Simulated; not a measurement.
This is a relaxation of cell and atoms with a plane-wave code on ZrTiO4 on the sites of tetragonal HfO2 (relaxed group P-4m2); the level of theory is PBEsol. The starting cell comes from a relaxation with PBE.

```yaml
crystal:
  lattice:
    - [3.5128569816, 0.0, 0.0]
    - [0.0, 3.5128569816, 0.0]
    - [0.0, 0.0, 5.2816360085]
  atoms:
    - { symbol: Ti, position: [0.5, 0.5, 0.5] }
    - { symbol: Zr, position: [0.0, 0.0, 0.0] }
    - { symbol: O, position: [0.5, 0.0, 0.6642736062] }
    - { symbol: O, position: [0.0, 0.5, 0.812209156] }
    - { symbol: O, position: [0.0, 0.5, 0.3357263938] }
    - { symbol: O, position: [0.5, 0.0, 0.187790844] }
kpoints:
  mp_grid: { grid: [6, 6, 4] }
hamiltonian:
  xc: pbesol
scf:
  occupations: { method: fermi_dirac, width: 0.02 }
relax:
  f_tol: 0.005
  cell: {}
```

The trajectory has 10 recorded frames, each with fractional positions and then forces in eV/Å along x, y and z. The last, and any step after a large change of cell, is solved on a basis re-selected at its cell; pressure is positive in compression.

Step 1: energy 0.0 meV/atom from step 1, largest force component 0.048 eV/Å, pressure -6.96 GPa; a = 3.513 Å, b = 3.513 Å, c = 5.282 Å, α = 90.00°, β = 90.00°, γ = 90.00°
```
Ti 0.5000 0.5000 0.5000     0.000   0.000   0.000
Zr 0.0000 0.0000 0.0000     0.000   0.000   0.000
O  0.5000 0.0000 0.6643     0.000   0.000  -0.048
O  0.0000 0.5000 0.8122     0.000   0.000   0.023
O  0.0000 0.5000 0.3357     0.000   0.000   0.048
O  0.5000 0.0000 0.1878     0.000   0.000  -0.023
```

Step 2: energy -10.9 meV/atom from step 1, largest force component 0.233 eV/Å, pressure +0.44 GPa; a = 3.481 Å, b = 3.481 Å, c = 5.180 Å, α = 90.00°, β = 90.00°, γ = 90.00°
```
Ti 0.5000 0.5000 0.5000     0.000   0.000   0.000
Zr 0.0000 0.0000 0.0000     0.000   0.000   0.000
O  0.5000 0.0000 0.6681     0.000   0.000   0.016
O  0.0000 0.5000 0.8095     0.000   0.000  -0.233
O  0.0000 0.5000 0.3319     0.000   0.000  -0.016
O  0.5000 0.0000 0.1905     0.000   0.000   0.233
```

Step 3: energy -11.7 meV/atom from step 1, largest force component 0.081 eV/Å, pressure +0.50 GPa; a = 3.476 Å, b = 3.476 Å, c = 5.182 Å, α = 90.00°, β = 90.00°, γ = 90.00°
```
Ti 0.5000 0.5000 0.5000     0.000   0.000   0.000
Zr 0.0000 0.0000 0.0000     0.000   0.000   0.000
O  0.5000 0.0000 0.6687     0.000   0.000   0.081
O  0.0000 0.5000 0.8067     0.000   0.000  -0.049
O  0.0000 0.5000 0.3313     0.000   0.000  -0.081
O  0.5000 0.0000 0.1933     0.000   0.000   0.049
```

**Question.** How does the relaxation go on, and where does it end?

**Answer.**
Step 4: energy -12.0 meV/atom from step 1, largest force component 0.069 eV/Å, pressure +0.27 GPa; a = 3.479 Å, b = 3.479 Å, c = 5.166 Å, α = 90.00°, β = 90.00°, γ = 90.00°
```
Ti 0.5000 0.5000 0.5000     0.000   0.000   0.000
Zr 0.0000 0.0000 0.0000     0.000   0.000   0.000
O  0.5000 0.0000 0.6700     0.000   0.000   0.069
O  0.0000 0.5000 0.8053     0.000   0.000   0.002
O  0.0000 0.5000 0.3300     0.000   0.000  -0.069
O  0.5000 0.0000 0.1947     0.000   0.000  -0.002
```

Step 5: energy -12.2 meV/atom from step 1, largest force component 0.012 eV/Å, pressure +0.01 GPa; a = 3.479 Å, b = 3.479 Å, c = 5.160 Å, α = 90.00°, β = 90.00°, γ = 90.00°
```
Ti 0.5000 0.5000 0.5000     0.000   0.000   0.000
Zr 0.0000 0.0000 0.0000     0.000   0.000   0.000
O  0.5000 0.0000 0.6718     0.000   0.000  -0.012
O  0.0000 0.5000 0.8043     0.000   0.000  -0.001
O  0.0000 0.5000 0.3282     0.000   0.000   0.012
O  0.5000 0.0000 0.1957     0.000   0.000   0.001
```

Step 6: energy -12.2 meV/atom from step 1, largest force component 0.001 eV/Å, pressure 0.00 GPa; a = 3.480 Å, b = 3.480 Å, c = 5.158 Å, α = 90.00°, β = 90.00°, γ = 90.00°
```
Ti 0.5000 0.5000 0.5000     0.000   0.000   0.000
Zr 0.0000 0.0000 0.0000     0.000   0.000   0.000
O  0.5000 0.0000 0.6716     0.000   0.000   0.001
O  0.0000 0.5000 0.8044     0.000   0.000   0.000
O  0.0000 0.5000 0.3284     0.000   0.000  -0.001
O  0.5000 0.0000 0.1956     0.000   0.000   0.000
```

Step 7: energy -10.2 meV/atom from step 1, largest force component 0.002 eV/Å, pressure -0.34 GPa; a = 3.480 Å, b = 3.480 Å, c = 5.158 Å, α = 90.00°, β = 90.00°, γ = 90.00°
```
Ti 0.5000 0.5000 0.5000     0.000   0.000   0.000
Zr 0.0000 0.0000 0.0000     0.000   0.000   0.000
O  0.5000 0.0000 0.6716     0.000   0.000   0.000
O  0.0000 0.5000 0.8044     0.000   0.000  -0.002
O  0.0000 0.5000 0.3284     0.000   0.000   0.000
O  0.5000 0.0000 0.1956     0.000   0.000   0.002
```

Step 8: energy -10.4 meV/atom from step 1, largest force component 0.002 eV/Å, pressure -0.06 GPa; a = 3.479 Å, b = 3.479 Å, c = 5.152 Å, α = 90.00°, β = 90.00°, γ = 90.00°
```
Ti 0.5000 0.5000 0.5000     0.000   0.000   0.000
Zr 0.0000 0.0000 0.0000     0.000   0.000   0.000
O  0.5000 0.0000 0.6720     0.000   0.000   0.000
O  0.0000 0.5000 0.8040     0.000   0.000   0.002
O  0.0000 0.5000 0.3280     0.000   0.000   0.000
O  0.5000 0.0000 0.1960     0.000   0.000  -0.002
```

Step 9: energy -10.4 meV/atom from step 1, largest force component 0.000 eV/Å, pressure 0.00 GPa; a = 3.479 Å, b = 3.479 Å, c = 5.152 Å, α = 90.00°, β = 90.00°, γ = 90.00°
```
Ti 0.5000 0.5000 0.5000     0.000   0.000   0.000
Zr 0.0000 0.0000 0.0000     0.000   0.000   0.000
O  0.5000 0.0000 0.6721     0.000   0.000   0.000
O  0.0000 0.5000 0.8040     0.000   0.000   0.000
O  0.0000 0.5000 0.3279     0.000   0.000   0.000
O  0.5000 0.0000 0.1960     0.000   0.000   0.000
```

Step 10: energy -10.3 meV/atom from step 1, largest force component 0.000 eV/Å, pressure -0.01 GPa; a = 3.479 Å, b = 3.479 Å, c = 5.152 Å, α = 90.00°, β = 90.00°, γ = 90.00°
```
Ti 0.5000 0.5000 0.5000     0.000   0.000   0.000
Zr 0.0000 0.0000 0.0000     0.000   0.000   0.000
O  0.5000 0.0000 0.6721     0.000   0.000   0.000
O  0.0000 0.5000 0.8040     0.000   0.000   0.000
O  0.0000 0.5000 0.3279     0.000   0.000   0.000
O  0.5000 0.0000 0.1960     0.000   0.000   0.000
```

In 8 steps the volume changed by -4.3 %; between the first SCF and the last, each on a basis chosen for its cell, the energy fell by 10.3 meV an atom. Final cell: it is tetragonal, P-4m2 (No. 115); conventional cell a = 3.479 Å, c = 5.152 Å, 10.39 Å³ an atom. Ti has 8 O at 1.95–2.34 Å; Zr has 8 O at 2.01–2.42 Å; O has 2 Ti at 1.95 Å and 2 Zr at 2.42 Å; O has 2 Zr at 2.01 Å and 2 Ti at 2.34 Å.

Run as `dft run input.yaml --threads 4 --pin off --max-ram 6451MiB --backend cpu --events-out ev --progress --plain --runs-dir out`. It took 13 s on 4 threads of Arm Neoverse V2 (shared host), load about 0.9 per core; peak host memory 0.38 GiB.

The cell comes from a prototype generator: it can be a known phase or a hypothetical one. Spin polarisation is off.
